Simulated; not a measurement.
The calculation used an electronic-structure code, DFT PBE, scalar-relativistic, plane waves, PAW. Settings: cutoff 420 eV, Γ-centred meshes spaced at most about 0.3 Å⁻¹ (2π included), Gaussian smearing. No spin polarisation in the final relaxations.

All energies are static (0 K, no zero-point motion).

Two forms of YAl2N3 were relaxed alike.

A.

Space group P3m1 (No. 156). a = 3.296 Å, b = 3.296 Å, c = 8.320 Å, α = 90.00°, β = 90.00°, γ = 120.00°
```
atom  site  symmetry       x       y       z
   Y    1a       3m.  0.0000  0.0000  0.0002
  Al    1b       3m.  0.3333  0.6667  0.6525
  Al    1c       3m.  0.6667  0.3333  0.3531
   N    1b       3m.  0.3333  0.6667  0.8803
   N    1c       3m.  0.6667  0.3333  0.5828
   N    1a       3m.  0.0000  0.0000  0.2811
```

B.

Space group P6_3mc (No. 186). a = 3.337 Å, b = 3.337 Å, c = 16.229 Å, α = 90.00°, β = 90.00°, γ = 120.00°
```tsv
atom	site	symmetry	x	y	z
Y	2b	3m.	0.3333	0.6667	0.3323
Al	2b	3m.	0.3333	0.6667	0.0115
Al	2b	3m.	0.3333	0.6667	0.6593
N	2b	3m.	0.3333	0.6667	0.1287
N	2b	3m.	0.3333	0.6667	0.4777
N	2b	3m.	0.3333	0.6667	0.7756
```

Question: Which would you expect to be lower, and how large is the difference?

Answer: B is lower, by 39 meV/atom. A has Y and Al ordered on zinc blende sites, space group P3m1 (No. 156), 13.0 Å³/atom and a gap of 2.11 eV on its mesh; B has Y and Al ordered on wurtzite sites, space group P6_3mc (No. 186), 13.0 Å³/atom and a gap of 2.25 eV. Counting N atoms around Al and Y (those within 1.25 times the shortest such distance or 1.15 times the sum of covalent radii; a plus sign parts nearer from farther groups), A has Y 4, Al 4 and B has Y 3+1, Al 4. Both come from invented guesses.

Kohn–Sham gaps at this level usually fall short of measured ones. Cells relaxed within their symmetry can be saddle points.

Of two of the runs behind this (PBE cell relaxation; inputs of 6 to 12 atoms), the shorter took 40 s of wall time and the longer 73 s, on one thread of AMD EPYC 7R43 (Zen 3). Launch command: `dft run input.yaml --threads 1 --pin off --max-ram 2560MiB --backend cpu --events-out ev --progress --plain --runs-dir out`. The hosts were shared, and the program was a development build.
